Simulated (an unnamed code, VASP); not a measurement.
**One calculation of SrTe, two programs**

```xyz
4
Lattice="5.7524 0.0000 0.0000 -2.8762 4.9818 0.0000 0.0000 0.0000 6.6235" Properties=species:S:1:pos:R:3 pbc="T T T"
Sr    0.0000    3.3212    1.6559
Sr    2.8762    1.6606    4.9677
Te    2.8762    1.6606    1.6559
Te    0.0000    3.3212    4.9677
```

Change from the starting cell: epitaxial_xy strain +1.3%.

Alike in both runs: task single point; functional r2SCAN; k mesh 6 × 6 × 4; no spin polarisation.

|  | VASP | unnamed code |
| --- | --- | --- |
| version | VASP 6.6.1 | unnamed code |
| potentials or method | VASP PAW PBE potentials, release 64 (Sr_sv, Te) | plane waves, PAW |
| plane-wave cutoff (eV) | 520 | 500 |
| occupations | gaussian, width 0.01 eV | fixed |
| valence electrons in the cell | 32 | 52 |

VASP gave:

| Item | Value |
| --- | --- |
| gap on the k mesh at the Fermi level (eV) | 2.56 |
| pressure (GPa) | -0.5 |
| largest component of the traceless stress (GPa) | 0.54 |

Task: Estimate the unnamed code's values.

Result: gap on the k mesh at the Fermi level (eV): 2.59; pressure (GPa): -0.5; largest component of the traceless stress (GPa): 0.53.

The two sets of potentials don't hold the same shells in valence.

Caveats: the PAW data sets were made with another functional, which shifts forces and pressure a little (VASP); spin-orbit coupling is left out, which moves the levels of the heavy elements. A k mesh can miss the band edges.

Run times:

- unnamed code: 22 s of wall time on 4 threads (processor not recorded), started by `dft run input.yaml --threads 4 --pin off --max-ram 3686MiB --backend cpu --events-out ev --progress --plain --runs-dir out`.

Each run was timed once on a host shared with other jobs, which can slow it. A time includes anything else that the run computed. The unnamed code was a development build. These times show the scale of the cost.
